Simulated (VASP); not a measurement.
Runs of VASP 6.6.1 on ThSO. The structure is tetragonal, space group P4/nmm (No. 129). Conventional cell: a = 3.978 Å, b = 3.978 Å, c = 6.788 Å, α = 90.00°, β = 90.00°, γ = 90.00°. Around Th (site symmetry 4mm) lie 4 O at 2.41 Å. O (site symmetry -4m2) has 4 Th at 2.41 Å as nearest neighbours. S (site symmetry 4mm) has 5 Th at 2.97 to 3.02 Å and 4 O at 3.16 Å and 4 S at 3.38 Å as nearest neighbours. The cell comes from a database or a generator and needn't be the stable form of this composition.

| task | cell | k mesh | cutoff (eV) | smearing | gap on the mesh (eV) | pressure (GPa) | largest force (eV/Å) |
| --- | --- | --- | --- | --- | --- | --- | --- |
| single point | P4/nmm, 17.9 Å³/atom | 8 × 8 × 4 | 520 | gaussian 0.02 eV | 1.13 | 0.1 | 0.04 |
| single point | P4/nmm, 19.02 Å³/atom | 4 × 4 × 4 | 520 | gaussian 0.1 eV | 0.92 | (a) | 1.64 |
| single point | P4/nmm, 17.9 Å³/atom | 8 × 8 × 4 | 520 | gaussian 0.05 eV | 1.13 | 0.1 | 0.04 |
| relaxation of cell and atoms | relaxed | 8 × 8 × 4 | 600 | gaussian 0.02 eV | 1.13 | 0.0 | - |

Alike in all rows: level PBE; potentials or basis VASP PAW PBE potentials, release 64 (Th, O, S); no spin polarisation.

Q: Estimate the missing entries.

A: (a) -8.0.

Caveats: spin-orbit coupling is left out, which moves the levels of the heavy elements; forces of over 1 eV/Å show positions far from the minimum, so gaps and moduli don't describe the material at rest (some runs).

A k mesh can miss the band edges, and the runs leave out spin-orbit coupling on Th.

Wall-clock times with 6 atoms in the input: PBE single point (3 runs), 51 s to 4.8 min each; PBE cell relaxation, 14 min. They ran on one MPI rank of AMD EPYC 9R45 (Zen 5). Launch command: `mpirun -np 1 vasp_std > vasp.out`. Each time covers all that its run computed. The hosts were shared with other jobs.
